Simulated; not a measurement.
# MoSi2-type BaF₂

Level of theory: DFT, PBEsol, scalar-relativistic, no spin polarisation; plane waves to 420 eV with PAW datasets, Γ-centred 12×12×12 mesh, 0.05 eV Gaussian smearing; PAW files: the program's generated set soft_2.

```yaml
crystal:
  lattice:
    - [-1.78459, 1.78459, 3.83093]
    - [1.78459, -1.78459, 3.83093]
    - [1.78459, 1.78459, -3.83093]
  atoms:
    - { symbol: Ba, position: [0.00000, 0.00000, 0.00000] }
    - { symbol: F, position: [0.34102, 0.34102, 0.00000] }
    - { symbol: F, position: [0.65898, 0.65898, 0.00000] }
```

This is a trial structure; measured cells of the compound in the Crystallography Open Database are in space group Fm-3m.

The cell above was scaled in volume, and shape and atoms were relaxed at each volume within its symmetry. Energies are counted from the cell above.

```
V (Å³/atom)  ΔE (meV/atom)  P from the stress (GPa)
     15.617           6.02                     3.07
     15.942           1.44                     1.45
     16.267           0.00                     0.01
     16.593           1.28                    -1.26
     16.918           5.00                    -2.39
```

Question: Do the energies and the pressures agree? Compare −ΔE/ΔV between neighbouring points (1 meV/Å³ = 0.1602 GPa) with the mean of their pressures.

Answer: 
| interval (Å³/atom) | −ΔE/ΔV (GPa) | mean P (GPa) |
| --- | --- | --- |
| 15.62 to 15.94 | 2.3 | 2.3 |
| 15.94 to 16.27 | 0.7 | 0.7 |
| 16.27 to 16.59 | -0.6 | -0.6 |
| 16.59 to 16.92 | -1.8 | -1.8 |
They differ by 0.02 GPa at most.

Question: What do the two routes give for V0, B0 and B0′?

Answer: A third-order Birch–Murnaghan fit of the energies: V0 = 16.27 Å³/atom, B0 = 68 GPa, B0′ = 5.3. A polynomial of P in ln V, with B = −dP/d ln V at P = 0: V0 = 16.27 Å³/atom, B0 = 68 GPa, B0′ = 5.1.

B0·V0 = 67.5 GPa × 16.27 Å³ = 6.85 eV/atom sets the scale: near the minimum ΔE ≈ ½ B0 V0 x², with x = V/V0 − 1, and a pressure of 0.7 GPa squeezes the volume by about 1 %. At the ends of the curve: x = −4.0 % predicts 5.5 meV/atom and the run gives 6.0; x = +4.0 % predicts 5.4 meV/atom and the run gives 5.0. The curve is steeper than the parabola on the compressed side and flatter on the expanded side: the bulk modulus rises with pressure.

For elements this heavy, spin–orbit coupling would shift levels and gaps; it isn't included here.

Wall-clock times with 3 atoms in the input, where recorded: PBEsol single point, 18 s; PBEsol fixed-volume relaxation (4 runs), 29 to 35 s each. They ran on 4 threads (processor not recorded). This isn't a like-for-like benchmark. The program was a development build.
